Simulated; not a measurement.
Start of a relaxation of Zr2AlN:

```
Zr Al N
1.0
     3.16779    0.00000    0.00000
     0.00000    3.16779    0.00000
     0.00000    0.00000    7.13756
Zr Al N
2 1 1
Direct
  0.00000 0.00000 0.35698
  0.00000 0.00000 0.64302
  0.00000 0.00000 0.00000
  0.50000 0.50000 0.00000
```

Computed with DFT PBE, scalar-relativistic, plane waves, PAW. Cutoff 420 eV, Gaussian smearing, Γ-centred meshes. Cell and atoms relax first on a coarse mesh and then on a finer one. In between, the cell is made exact in the group found at 0.06 Å. In metals the finer mesh still leaves noise of several meV/atom or more. The steps can't lower the symmetry of their start. No spin polarisation.

A guess keeps its type if space group and coordination stay and the shape of the cell changes little (axis ratios within about 15 %, angles within 6°); the volume may change.

**Question.** Does this structure survive the relaxation?

**Answer.** It doesn't keep its type. The symmetry stays P4/mmm (No. 123). The volume per atom grows by 8.8 %, from 17.9 to 19.5 Å³. The shortest distance goes from 2.04 Å (Zr–Zr) to 1.96 Å (Al–N). The ratio c/a of the conventional cell changes by a factor of 1.63. Counting neighbours within 15 % of an atom's shortest distance, the start has Al 6, N 4, Zr 1 and the end Al 4, N 4, Zr 5. In detail, at the end Zr has 4 Zr at 2.77 Å and 1 Zr at 2.97 Å; Al has 4 N at 1.96 Å; N has 4 Al at 1.96 Å.

```xyz
4
Lattice="2.7693 0.0000 0.0000 0.0000 2.7693 0.0000 0.0000 0.0000 10.1567" Properties=species:S:1:pos:R:3 pbc="T T T"
Zr    0.0000    0.0000    3.5923
Zr    0.0000    0.0000    6.5644
Al    0.0000    0.0000    0.0000
N     1.3847    1.3847    0.0000
```

The last run used a 16×16×6 mesh (in the run's order of axes) for its 4-atom cell and Gaussian smearing of 0.10 eV. The cell is a metal run without spin; a magnetic state may lie lower. A later test with randomly moved atoms led to a structure 912 meV/atom lower, so this end is a saddle point or a shallow minimum.

Wall times with 4 atoms in the input, where recorded: PBE single point (2 runs), 1 to 3 s each; PBE cell relaxation (2 runs), 15 to 47 s each. They ran on one thread of AMD EPYC 9R45 (Zen 5). Launch command: `dft run input.yaml --threads 1 --pin off --max-ram 2560MiB --backend cpu --events-out ev --progress --plain --runs-dir out`. The times give a sense of scale, and aren't a controlled comparison. The hosts were shared, so the times are rough. The program was a development build.
